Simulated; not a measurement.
**NbPS: testing the settings of Wannier runs**

Which of these Wannier inputs for NbPS end well? Each is run as it stands.

Program: an electronic-structure code. Level of theory: plane waves, PAW; the settings change from run to run, as each input shows. These are calculated values, not measurements.

### Step 1. The structure to begin with

Symmetry: Immm, No. 71, orthorhombic system. Conventional cell: a = 3.501 Å, b = 4.710 Å, c = 11.901 Å, α = 90.00°, β = 90.00°, γ = 90.00°. Nb (site symmetry mm2) has 4 P at 2.59 Å and 4 S at 2.59 to 2.62 Å and 1 Nb at 2.92 Å as nearest neighbours. Around P (site symmetry m2m) lie 2 P at 2.24 to 2.47 Å and 4 Nb at 2.59 Å. S (site symmetry mm2) has 4 Nb at 2.59 to 2.62 Å as nearest neighbours.

Structure file:

```xyz
6
Lattice="-1.7506 2.3551 5.9505 1.7506 -2.3551 5.9505 1.7506 2.3551 -5.9505" Properties=species:S:1:pos:R:3 pbc="T T T"
Nb    1.7506    0.0000    4.4926
Nb    0.0000    2.3551    1.4578
P     1.7506    1.1196    0.0000
P     0.0000    1.2355    5.9505
S     0.0000    0.0000    9.3587
S     0.0000    0.0000    2.5423
```

Cell and atoms come from an earlier r2SCAN relaxation.

### Step 2. Try 1

Contents of input.yaml:

```yaml
crystal:
  lattice:
    - [-1.7505901886, 2.3550838498, 5.9504704371]
    - [1.7505901886, -2.3550838498, 5.9504704371]
    - [1.7505901886, 2.3550838498, -5.9504704371]
  atoms:
    - { symbol: Nb, position: [0.377503519, 0.877503519, 0.5] }
    - { symbol: Nb, position: [0.622496481, 0.122496481, 0.5] }
    - { symbol: P, position: [0.2377053188, 0.5, 0.7377053188] }
    - { symbol: P, position: [0.7622946812, 0.5, 0.2622946812] }
    - { symbol: S, position: [0.7863816776, 0.7863816776, 0.0] }
    - { symbol: S, position: [0.2136183224, 0.2136183224, 0.0] }
kpoints:
  mp_grid: { grid: [8, 8, 8] }
  band_path:
    path:
      - [[0.0, 0.0, 0.0], [0.5, 0.5, -0.5], [0.2716374653334, 0.7283625346666, -0.2716374653334]]
      - [[-0.2716374653334, 0.2716374653334, 0.2716374653334], [0.0, 0.0, 0.0], [0.2891606735926, -0.2891606735926, 0.2891606735926]]
      - [[0.7108393264074, 0.2891606735926, -0.2891606735926], [0.5, 0.5, -0.5]]
      - [[0.0, 0.0, 0.0], [1.540621477159e-17, 0.5, 1.993328168912e-17], [0.25, 0.25, 0.25], [0.5, -1.993328168912e-17, 1.993328168912e-17], [0.0, 0.0, 0.0], [4.150111519657e-17, 5.640434550318e-18, 0.5], [0.25, 0.25, 0.25]]
    npoints: 10
hamiltonian:
  xc: pbe
scf:
  occupations: { method: fermi_dirac, width: 0.02 }
  n_extra_bands: 24
output:
  forces: false
  stress: false
  eigenvalues: true
  wannier:
    kmesh: [6, 6, 6]
    projections:
      - { species: S, l: s, shell: 3 }
      - { species: S, l: p, shell: 3 }
      - { species: P, l: s, shell: 3 }
      - { species: P, l: p, shell: 3 }
      - { species: Nb, l: s, shell: 5 }
      - { species: Nb, l: p, shell: 5 }
    minimise: true
    write_hr: true
    conv_tol: 1.0e-08
    max_iter: 3000
    disentanglement: { window: [-12.47, 29.53], frozen_window: [5.53, 15.03] }
```

On the command line:

```bash
> dft run input.yaml --threads 2 --pin off --max-ram 20275MiB --backend cpu --events-out ev --progress --plain --runs-dir out
```

The log of the run:

```text
basis.fft_grid_basis auto: the FFT boxes are laid along the combinations [[1, 0, 1], [0, 1, 1], [0, 0, 1]] of the cell's own vectors, 4.710, 3.501 and 6.635 Å long. The dense box has 32×24×45 points. Along the cell's own vectors, as sized, it would have 45×45×45, 2.64 times as many. Of the 8 symmetry operations that the crystal satisfies within crystal.symmetry.tolerance (time reversal apart; of a slab, those that keep its plane) the dense box along the cell's own vectors carries 8, and the one as laid loses 6 of those. basis.fft_grid_basis: typed keeps the cell's own vectors: state it where this run's energies or levels are differenced outside the engine with another run's, or held beside a run that keeps those vectors.
Nb: the file doesn't list 5p, so it is added from the neutral free atom; the dataset's partial waves leave at most 1.2e-3 of an orbital's norm unspanned inside its sphere
scf.n_extra_bands = 24 over 24 filled bands (N_el = 48.0): the run solves 48 bands
Engine: dft, x86_64-unknown-linux-gnu
Pseudopotentials: kind: paw
Pseudopotential: Nb, paw, valence charge 13, recommended cutoff 420 eV (normal), Nb.paw
Pseudopotential: P, paw, valence charge 5, recommended cutoff 420 eV (normal), P.paw
Pseudopotential: S, paw, valence charge 6, recommended cutoff 420 eV (normal), S.paw
Functional definition: PBE
  parameter kappa = 0.804
  parameter beta = 0.06672455060314922
  exchange = pbe_x(kappa = kappa, mu = beta*pi^2/3)
  correlation = pbe_c(beta = beta)
Crystal: 6 atoms, lattice volume = 98.130 Å³
Basis set: ecut = 420 eV, 1913 PW (Γ), FFT grids on a1+a3, a2+a3, a3
Bands: 48, of which v1, the nominal top of the filled ones, is band 24 counted from 1 (23 counted from 0)
Symmetry: 8 space group operations
Space group: Immm (ITA 71), of the structure as read, at distance tolerance 4.6e-5 Å
k-points: 95 of 512
Non-local potential: Nb, projectors of the file, l = 0: 3, l = 1: 2, l = 2: 2, l = 3: 1
Non-local potential: P, projectors of the file, l = 0: 2, l = 1: 2, l = 2: 2
Non-local potential: S, projectors of the file, l = 0: 2, l = 1: 2, l = 2: 2
PAW form: soft (Blöchl's): semilocal exchange-correlation on the pseudo side does not see the compensation charge
PAW one-centre angular grid: Nb, 590 points (default); XC on 64 Gauss nodes
PAW one-centre angular grid: P, 110 points (default); XC on 64 Gauss nodes
PAW one-centre angular grid: S, 110 points (default); XC on 64 Gauss nodes
Initial density: superposition of atomic densities (neutral atoms: chi_scale 0, normalization atom), corrected by the library's trained network
Initial wavefunctions: pseudopotential atomic-orbital guess
Functional: x = pbe(κ = 0.804, μ = 0.2195149727645171), c = pbe(β = 0.06672455060314922)
SCF iter   1: F=—  HF=-12425.134973 eV  |F-HF|=—  |Δ(HF+E_count)|=         —  Δρ=5.69e-3  dr2=1.50e-2  ethr=1.77e-3  ⟨swp⟩=6.0  Hψ=22305  notcnv=0  defer=961
preconditioner: auto → Kerker (q_TF=auto, 2.422 Å⁻¹)  [metal: Δε(μ)=0.003 eV  Ē_g=12.572 eV  σ=0.020 eV  W_gap=0.03  n_scr=24 (ndim 8)  ℏωp=21.2 eV  f_vac=0.000  D(μ)=3.47/eV (n_scr^D=32)]
SCF iter   2: F=—  HF=-12425.138744 eV  |F-HF|=—  |Δ(HF+E_count)|=   3.77e-3  Δρ=3.18e-3  dr2=4.72e-3  ethr=3.12e-5  ⟨swp⟩=2.0  Hψ=6147  notcnv=0  defer=1483
SCF iter   3: F=—  HF=-12425.141093 eV  |F-HF|=—  |Δ(HF+E_count)|=   2.35e-3  Δρ=3.46e-4  dr2=8.47e-5  ethr=9.83e-6  ⟨swp⟩=2.6  Hψ=5596  notcnv=0  defer=1483
SCF iter   4: F=—  HF=-12425.141117 eV  |F-HF|=—  |Δ(HF+E_count)|=   2.45e-5  Δρ=1.00e-4  dr2=9.18e-6  ethr=1.76e-7  ⟨swp⟩=2.3  Hψ=4864  notcnv=0  defer=1483
SCF iter   5: F=—  HF=-12425.141119 eV  |F-HF|=—  |Δ(HF+E_count)|=   2.14e-6  Δρ=1.81e-5  dr2=3.22e-7  ethr=1.91e-8  ⟨swp⟩=2.3  Hψ=4570  notcnv=0  defer=1483
SCF iter   6: F=-12425.141120 eV  HF=-12425.141120 eV  |F-HF|=4.56e-9  |Δ(HF+E_count)|=   1.25e-7  Δρ=3.35e-6  dr2=1.30e-8  ethr=2.08e-10  ⟨swp⟩=10.7  Hψ=21739  notcnv=0
SCF 1 converged in 6 iterations: F = -12425.141120 eV  dr2 = 1.30e-8
NSCF: frozen V_eff on 114 k-points
NSCF: frozen V_eff on 49 k-points
the Wannier pass solved 49 of the 216 points of its mesh, and has the states at the others by symmetry: states obtained by the crystal's operations at points that were solved too leave a residual of 5.92e-13 eV (read by the count's bands and the next), within 1.11e-5 eV
NSCF: frozen V_eff on 49 k-points
the Wannier pass solved 49 of the 216 points of its mesh, and has the states at the others by symmetry: states obtained by the crystal's operations at points that were solved too leave a residual of 5.14e-13 eV (read by the count's bands and the next), within 1.11e-5 eV
SCF converged after 6 iterations
Free energy (F): -12425.141120 eV
Harris-Foulkes:  -12425.141120 eV  (|F-HF|=4.56e-9)
Internal energy: -12425.136322 eV  (E = F + TS)
E sigma→0 (E₀):  -12425.138721 eV
Entropy (-TS):   -0.004798 eV (-0.800 meV/atom)
Fermi energy:    13.291081 eV
--- Per-component energies (eV) ---
  E_band       = -161.416102
  E_kinetic    = 1148.015581
  E_local      = -2144.766544  (includes V_loc(G=0)·N_el)
  E_nonlocal   = 360.917570
  E_hartree    = 720.112982
  E_xc         = -671.952527
  E_vxc        = -727.468475  (∫ρ·V_xc dr)
  E_paw        = -8485.031119  (= ΣΔE_a)
  E_vpaw       = -238.338474  (= ΣTr[D̂ρ^β])
  E_aug_tail   = 0.000025  (compensation charges beyond the density's cutoff)
  E_ewald      = -3352.432288
  E_smearing   = -0.004798  (= −TS)
  E_closure    = 0.000000  (closes the sum)
  Σ components = -12425.141120   (vs F -12425.141120, Δ=0.00e0)
--- Band table (eV; the first three rows and the last of 95) ---
  k-point 0: bands = ["-42.5754", "-42.5303", "-18.8249", "-18.7452", "-18.7039", "-18.5980", "-18.5489", "-18.3768", "-1.9357", "0.2904", "0.6196", "4.7768", "5.4861", "6.1443", "6.9038", "8.9386", "9.4055", "9.4976", "10.8963", "11.1644", "11.2194", "11.3962", "12.1175", "12.7984", "13.2781", "13.5494", "14.6392", "15.0207", "15.1430", "15.1771", "15.6720", "17.2782", "17.3975", "17.5182", "17.7747", "19.3613", "20.5770", "21.3796", "21.8823", "22.0161", "23.0459", "23.2462", "23.2942", "23.5187", "23.6128", "23.8269", "24.4907", "26.0730"]
  k-point 1: bands = ["-42.5739", "-42.5291", "-18.8181", "-18.7446", "-18.7022", "-18.6247", "-18.5716", "-18.3758", "-1.6923", "0.3469", "0.5410", "3.9143", "6.2652", "6.5768", "7.2142", "8.7764", "9.2435", "9.2768", "10.5361", "10.7095", "11.1164", "11.1544", "11.3968", "12.5050", "13.6615", "13.7203", "14.8967", "15.0251", "15.3469", "15.5177", "15.7844", "16.9002", "17.5765", "18.0591", "18.4036", "19.8970", "20.9437", "21.0598", "21.1255", "21.4150", "22.3929", "22.6542", "23.1410", "23.7806", "24.7202", "24.7829", "24.8989", "26.0823"]
  k-point 2: bands = ["-42.5701", "-42.5260", "-18.8012", "-18.7436", "-18.6980", "-18.6879", "-18.6257", "-18.3738", "-1.0358", "0.3588", "0.5244", "3.0043", "6.9004", "7.1682", "7.7939", "8.4555", "8.8013", "9.1856", "9.5567", "10.2105", "10.4817", "10.8331", "10.9566", "12.5687", "13.7614", "14.3654", "14.7834", "15.3930", "15.4992", "15.7287", "16.2087", "16.4163", "17.1488", "18.4088", "19.9201", "20.3668", "20.8823", "21.0635", "21.2363", "21.3069", "21.9457", "22.9162", "23.1710", "23.3336", "24.8817", "25.1598", "25.4027", "25.9930"]
  k-point 94: bands = ["-42.5740", "-42.5318", "-18.7963", "-18.7578", "-18.6911", "-18.6033", "-18.5435", "-18.4081", "-1.4240", "-0.6974", "0.7684", "4.7868", "6.1203", "6.8449", "8.0319", "8.3656", "8.6870", "8.7412", "10.0142", "10.9000", "11.3642", "11.3812", "11.6769", "12.0157", "12.8905", "14.5196", "14.7826", "14.8984", "15.7721", "16.2060", "16.3080", "16.4749", "17.9537", "18.3411", "19.2295", "19.4733", "20.6778", "20.7548", "20.8892", "21.4766", "22.0484", "22.6113", "23.0859", "23.2290", "23.9469", "23.9781", "24.0697", "26.7875"]
Error: a combination of the trial orbitals is all but absent from the optimal subspace at ik = 0: its weight there is 5.3e-15 of the largest combination's or less, which the computation cannot tell from zero, so that the projections give no starting gauge (the trial orbitals are those of output.wannier.projections, and ik = 0 is k-point 1 of the .win and .amn files); move output.wannier.disentanglement.frozen_window, whose bands are always kept in the subspace
```

Wall time 86 s (2 threads of AMD EPYC 7R13 (Zen 3), shared host); peak memory 1.1 GiB.

Diagnosis: The run stopped with an error. Some combination of the trial orbitals has almost no weight, at one k point, in the states chosen from the window. To mend it, choose trial orbitals that match the bands, or move the windows as the message advises.

### Step 3. Try 2

input.yaml: that of step 2 with these lines changed.

```diff
@@ -22,3 +22,3 @@
 hamiltonian:
-  xc: pbe
+  xc: r2scan
 scf:
@@ -43,2 +43,2 @@
     max_iter: 3000
-    disentanglement: { window: [-12.47, 29.53], frozen_window: [5.53, 15.03] }
+    disentanglement: { window: [-12.36, 29.64], frozen_window: [5.64, 15.14] }
```

On the command line:

```bash
> dft run input.yaml --threads 2 --pin off --max-ram 20275MiB --backend cpu --events-out ev --progress --plain --runs-dir out
```

The log of the run:

```text
basis.fft_grid_basis auto: the FFT boxes are laid along the combinations [[1, 0, 1], [0, 1, 1], [0, 0, 1]] of the cell's own vectors, 4.710, 3.501 and 6.635 Å long. The dense box has 36×27×50 points. Along the cell's own vectors, as sized, it would have 50×50×50, 2.57 times as many. Of the 8 symmetry operations that the crystal satisfies within crystal.symmetry.tolerance (time reversal apart; of a slab, those that keep its plane) the dense box along the cell's own vectors carries 8, and the one as laid loses 6 of those. basis.fft_grid_basis: typed keeps the cell's own vectors: state it where this run's energies or levels are differenced outside the engine with another run's, or held beside a run that keeps those vectors.
Nb: the file doesn't list 5p, so it is added from the neutral free atom; the dataset's partial waves leave at most 1.2e-3 of an orbital's norm unspanned inside its sphere
scf.n_extra_bands = 24 over 24 filled bands (N_el = 48.0): the run solves 48 bands
[... 2 set-up lines as earlier in the session ...]
Pseudopotential: Nb, paw, valence charge 13, recommended cutoff 500 eV (meta_gga), Nb.paw
Pseudopotential: P, paw, valence charge 5, recommended cutoff 500 eV (meta_gga), P.paw
Pseudopotential: S, paw, valence charge 6, recommended cutoff 500 eV (meta_gga), S.paw
Functional definition: r2SCAN
  parameter k0 = 0.174
  parameter k1 = 0.065
  parameter a1 = 4.9479
  exchange = r2scan_x(k0 = k0, k1 = k1, a1 = a1)
  correlation = r2scan_c
Crystal: 6 atoms, lattice volume = 98.130 Å³
Basis set: ecut = 500 eV, 2487 PW (Γ), FFT grids on a1+a3, a2+a3, a3, exchange–correlation on 144×108×200 points (64 copies of the dense FFT grid, shifted against one another)
Bands: 48, of which v1, the nominal top of the filled ones, is band 24 counted from 1 (23 counted from 0)
[... 2 set-up lines as earlier in the session ...]
k-points: 95 of 512
[... 4 set-up lines as earlier in the session ...]
PAW frozen core: Nb, regenerated for the run's functional (the file was generated under x = pbe(κ = 0.804, μ = 0.2195149727645171), c = pbe(β = 0.06672455060314922))
PAW frozen core: P, regenerated for the run's functional (the file was generated under x = pbe(κ = 0.804, μ = 0.2195149727645171), c = pbe(β = 0.06672455060314922))
PAW frozen core: S, regenerated for the run's functional (the file was generated under x = pbe(κ = 0.804, μ = 0.2195149727645171), c = pbe(β = 0.06672455060314922))
PAW one-centre angular grid: Nb, 590 points (default); XC on 160 Gauss nodes
PAW one-centre angular grid: P, 302 points (default); XC on 160 Gauss nodes
PAW one-centre angular grid: S, 302 points (default); XC on 160 Gauss nodes
[... 2 set-up lines as earlier in the session ...]
Functional: x = r2scan, c = r2scan; τ floored in thin density (d = 2e-4 eV/Å³)
SCF iter   1: F=—  HF=-12462.947031 eV  |F-HF|=—  |Δ(HF+E_count)|=         —  Δρ=1.21e-2  dr2=1.80e-1  dr2_τ=8.01e-2  ethr=1.77e-3  ⟨swp⟩=6.5  Hψ=23428  notcnv=0  defer=857
preconditioner: auto → Kerker (q_TF=auto, 2.422 Å⁻¹)  [metal: Δε(μ)=0.035 eV  Ē_g=13.323 eV  σ=0.020 eV  W_gap=0.41  n_scr=24 (ndim 8)  ℏωp=21.2 eV  f_vac=0.000  D(μ)=2.57/eV (n_scr^D=16)]
SCF iter   2: F=—  HF=-12463.009678 eV  |F-HF|=—  |Δ(HF+E_count)|=   6.26e-2  Δρ=5.56e-3  dr2=1.71e-2  dr2_τ=4.92e-3  ethr=3.76e-4  ⟨swp⟩=3.0  Hψ=7603  notcnv=0  defer=1480
SCF iter   3: F=—  HF=-12463.016222 eV  |F-HF|=—  |Δ(HF+E_count)|=   6.54e-3  Δρ=2.35e-3  dr2=2.72e-3  dr2_τ=1.85e-4  ethr=3.57e-5  ⟨swp⟩=3.1  Hψ=5959  notcnv=0  defer=1480
SCF iter   4: F=—  HF=-12463.018018 eV  |F-HF|=—  |Δ(HF+E_count)|=   1.80e-3  Δρ=2.79e-4  dr2=5.16e-5  dr2_τ=4.58e-6  ethr=5.67e-6  ⟨swp⟩=2.9  Hψ=6076  notcnv=0  defer=1480
SCF iter   5: F=—  HF=-12463.018064 eV  |F-HF|=—  |Δ(HF+E_count)|=   4.60e-5  Δρ=5.81e-5  dr2=3.47e-6  dr2_τ=1.67e-7  ethr=1.07e-7  ⟨swp⟩=2.0  Hψ=4432  notcnv=0  defer=1480
SCF iter   6: F=—  HF=-12463.018066 eV  |F-HF|=—  |Δ(HF+E_count)|=   1.53e-6  Δρ=1.34e-5  dr2=3.26e-7  dr2_τ=2.32e-8  ethr=7.24e-9  ⟨swp⟩=2.0  Hψ=4465  notcnv=0  defer=1480
SCF iter   7: F=-12463.018066 eV  HF=-12463.018066 eV  |F-HF|=1.56e-8  |Δ(HF+E_count)|=   4.57e-8  Δρ=3.33e-6  dr2=3.33e-8  dr2_τ=8.08e-10  ethr=2.08e-10  ⟨swp⟩=10.4  Hψ=22876  notcnv=0
SCF 1 converged in 7 iterations: F = -12463.018066 eV  dr2 = 3.33e-8
NSCF: frozen V_eff on 114 k-points
NSCF: frozen V_eff on 49 k-points
the Wannier pass solved 49 of the 216 points of its mesh, and has the states at the others by symmetry: states obtained by the crystal's operations at points that were solved too leave a residual of 4.23e-13 eV (read by the count's bands and the next), within 1.11e-5 eV
NSCF: frozen V_eff on 49 k-points
the Wannier pass solved 49 of the 216 points of its mesh, and has the states at the others by symmetry: states obtained by the crystal's operations at points that were solved too leave a residual of 5.95e-13 eV (read by the count's bands and the next), within 1.11e-5 eV
SCF converged after 7 iterations
Free energy (F): -12463.018066 eV
Harris-Foulkes:  -12463.018066 eV  (|F-HF|=1.56e-8)
Internal energy: -12463.014746 eV  (E = F + TS)
E sigma→0 (E₀):  -12463.016406 eV
Entropy (-TS):   -0.003320 eV (-0.553 meV/atom)
Fermi energy:    13.344636 eV
--- Per-component energies (eV) ---
  E_band       = -193.317912
  E_kinetic    = 1146.203230
  E_local      = -2137.579880  (includes V_loc(G=0)·N_el)
  E_nonlocal   = 358.530482
  E_hartree    = 716.532908
  E_xc         = -643.659878
  E_vxc        = -796.984140  (∫ρ·V_xc dr)
  E_paw        = -8549.823252  (= ΣΔE_a)
  E_vpaw       = -240.259499  (= ΣTr[D̂ρ^β])
  E_aug_tail   = 0.000011  (compensation charges beyond the density's cutoff)
  E_vtau       = 43.707929  (kinetic-family band-sum trace: ∫τ·v_τ [+ j·A + Jᵃ·Aᵃ] dr)
  E_ewald      = -3352.432288
  E_core_change = -0.786079  (= ΣΔE_core)
  E_smearing   = -0.003320  (= −TS)
  E_closure    = 0.000000  (closes the sum)
  Σ components = -12463.018066   (vs F -12463.018066, Δ=0.00e0)
--- Band table (eV; the first three rows and the last of 95) ---
  k-point 0: bands = ["-44.5003", "-44.4506", "-20.0370", "-19.9402", "-19.8955", "-19.7933", "-19.7406", "-19.5551", "-2.6732", "-0.3833", "-0.0140", "4.3759", "5.0773", "5.8268", "6.6373", "8.6718", "9.1829", "9.2709", "10.7744", "11.0387", "11.0878", "11.2727", "12.0243", "12.6834", "13.2904", "13.6518", "14.7626", "15.1254", "15.3268", "15.3635", "15.8884", "17.5954", "17.6293", "17.8554", "18.0203", "19.9659", "21.1615", "21.9243", "22.3021", "22.4620", "23.4685", "23.7880", "23.7944", "24.0689", "24.1906", "24.4132", "25.1153", "26.8306"]
  k-point 1: bands = ["-44.4986", "-44.4493", "-20.0295", "-19.9395", "-19.8937", "-19.8216", "-19.7645", "-19.5541", "-2.4189", "-0.3251", "-0.0964", "3.4449", "5.9574", "6.2468", "6.9554", "8.4986", "9.0250", "9.0541", "10.3873", "10.5649", "10.9890", "11.0044", "11.2795", "12.4153", "13.7622", "13.7897", "15.0410", "15.2149", "15.4981", "15.6541", "15.9774", "17.1408", "17.8205", "18.4093", "18.7726", "20.3758", "21.4201", "21.6081", "21.6750", "21.8797", "22.8557", "23.2022", "23.6534", "24.2850", "25.3288", "25.3509", "25.5350", "26.7044"]
  k-point 2: bands = ["-44.4946", "-44.4460", "-20.0110", "-19.9386", "-19.8895", "-19.8885", "-19.8214", "-19.5517", "-1.7334", "-0.2872", "-0.1420", "2.4766", "6.6179", "6.9131", "7.5390", "8.1804", "8.5707", "8.9857", "9.3493", "10.0191", "10.3041", "10.6685", "10.8064", "12.5391", "13.8702", "14.5099", "14.9635", "15.5286", "15.6701", "15.9067", "16.3834", "16.6555", "17.3729", "18.7176", "20.3418", "20.8672", "21.3162", "21.5157", "21.6942", "21.8361", "22.4183", "23.4101", "23.7234", "24.0398", "25.4524", "25.8451", "26.1155", "26.5864"]
  k-point 94: bands = ["-44.4987", "-44.4523", "-20.0067", "-19.9532", "-19.8823", "-19.7988", "-19.7350", "-19.5883", "-2.1270", "-1.4106", "0.1301", "4.3858", "5.7215", "6.5783", "7.7586", "8.1330", "8.4372", "8.5516", "9.7779", "10.8129", "11.2314", "11.2446", "11.5402", "11.9252", "12.9054", "14.6663", "14.9192", "15.0338", "15.9946", "16.4047", "16.5382", "16.6443", "18.1918", "18.7060", "19.6665", "19.8505", "21.0766", "21.2649", "21.3814", "21.8666", "22.6844", "23.0411", "23.7147", "23.7170", "24.5050", "24.6557", "24.7458", "27.4037"]
Error: a combination of the trial orbitals is all but absent from the optimal subspace at ik = 0: its weight there is 5.3e-15 of the largest combination's or less, which the computation cannot tell from zero, so that the projections give no starting gauge (the trial orbitals are those of output.wannier.projections, and ik = 0 is k-point 1 of the .win and .amn files); move output.wannier.disentanglement.frozen_window, whose bands are always kept in the subspace
```

Wall time 1.9 min (2 threads of AMD EPYC 7R13 (Zen 3), shared host); peak memory 1.4 GiB.

Diagnosis: It ended in an error. Some combination of the trial orbitals has almost no weight, at one k point, in the states chosen from the window. Fix: choose trial orbitals that match the bands, or move the windows as the message advises.

[end of part 1 of 2]
